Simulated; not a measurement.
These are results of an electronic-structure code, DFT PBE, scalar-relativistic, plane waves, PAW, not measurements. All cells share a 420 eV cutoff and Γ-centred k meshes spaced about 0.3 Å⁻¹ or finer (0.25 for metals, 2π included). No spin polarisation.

This relaxed K2In2Ag3 cell comes from a structure search over trial cells.

```yaml
crystal:
  lattice:
    - [5.72876, 0.00000, 0.00000]
    - [-2.86438, 4.96125, 0.00000]
    - [0.00000, 0.00000, 6.41585]
  atoms:
    - { symbol: K, position: [0.33333, 0.66667, 0.00000] }
    - { symbol: K, position: [0.66667, 0.33333, 0.00000] }
    - { symbol: In, position: [0.00000, 0.00000, 0.26926] }
    - { symbol: In, position: [0.00000, 0.00000, 0.73074] }
    - { symbol: Ag, position: [0.50000, 0.00000, 0.50000] }
    - { symbol: Ag, position: [0.00000, 0.50000, 0.50000] }
    - { symbol: Ag, position: [0.50000, 0.50000, 0.50000] }
```

Q: Is it a true minimum?

A: As far as tested, yes. The phonons on a 2×2×1 q mesh of the computed 7-atom cell show no imaginary mode. (Phonon run: 6×6×6 k mesh, Gaussian smearing of 0.10 eV.) After random moves of the atoms it relaxes back. The optical modes at Γ run from 17 to 160 cm⁻¹. K has 3 K at 3.31 Å, 6 Ag at 3.61 Å and 6 In at 3.73 Å; In has 1 In at 2.96 Å, 6 Ag at 3.22 Å, 1 In at 3.46 Å and 6 K at 3.73 Å; around Ag lie 4 Ag at 2.86 Å, 4 In at 3.22 Å and 4 K at 3.61 Å. The phonon run warned that its eigensolver hadn't fully converged.

Phonons of metals hang on the k mesh and the smearing.

Wall time of the runs, where recorded: PBE cell relaxation (7 atoms), 1.8 min on one thread; PBE phonon run, 10 min on 3 threads. They ran on Arm Neoverse V1. Launch command of the longer: `dft run input.yaml --threads 3 --pin off --max-ram 7680MiB --backend cpu --events-out ev --progress --plain --runs-dir out`. This isn't a like-for-like benchmark. The hosts were shared, so the times are rough. The program was a development build.
